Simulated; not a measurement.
A free-standing 1T monolayer of CrSe2, relaxed with r2SCAN. The sheet's in-plane cell has a = 3.233 Å, b = 3.233 Å (γ = 120.0°), and its outermost atoms lie 3.10 Å apart along the normal. Cr has 6 Se at 2.43 Å; Se has 3 Cr at 2.43 Å.

```yaml
crystal:
  lattice:
    - [3.23301, 0.00000, 0.00000]
    - [-1.61650, 2.79987, 0.00000]
    - [0.00000, 0.00000, 29.99835]
  atoms:
    - { symbol: Cr, position: [0.00000, 0.00000, 0.30002] }
    - { symbol: Se, position: [0.33333, 0.66667, 0.35166] }
    - { symbol: Se, position: [0.66667, 0.33333, 0.24838] }
```
Periodic in the plane only; c spans the vacuum.

The questions ask for values computed with an electronic-structure code on this geometry. No magnetic order. The prototype was imposed, so other structures may be more stable.

Given (12×12×1 mesh): PBE gives no gap: the lowest nominally empty band dips 0.07 eV below the top of the last filled one (its bottom at M, the top at K), so the cell is a metal or semimetal at this level.

(1) How does the gap change from PBE to LDA (12×12×1)?

(2) How does the gap change from PBE to PBE+SOC (12×12×1)?

(3) How does the gap change from PBE to r2SCAN (12×12×1)?

Results:

(1) LDA gives no gap: the lowest nominally empty band dips 0.06 eV below the top of the last filled one (its bottom at M, the top at K), so the cell is a metal or semimetal at this level.

(2) PBE+SOC gives no gap: the lowest nominally empty band dips 0.06 eV below the top of the last filled one (its bottom at M, the top at K), so the cell is a metal or semimetal at this level.

(3) r2SCAN gives no gap: the lowest nominally empty band dips 0.08 eV below the top of the last filled one (its bottom at M, the top at K), so the cell is a metal or semimetal at this level.

Only the levels marked +SOC include spin-orbit coupling.

Timing: 6 timed runs behind this (inputs of 3 atoms) took 4.2 to 9.5 s of wall time each (median 5.9 s), on 2 threads of AMD EPYC 7R13 (Zen 3), plus one NVIDIA H100 GPU for 3 of the runs. For example: LDA single point, 4.2 s on 2 threads; PBE band structure, 5 s on 2 threads; r2SCAN relaxation, 5.4 s on one NVIDIA H100 GPU, with 2 threads; PBE relaxation, 7.1 s on one NVIDIA H100 GPU, with 2 threads; r2SCAN single point, 9.5 s on 2 threads. Each time covers all that its run computed. The hosts were shared with other jobs. The program was a development build.
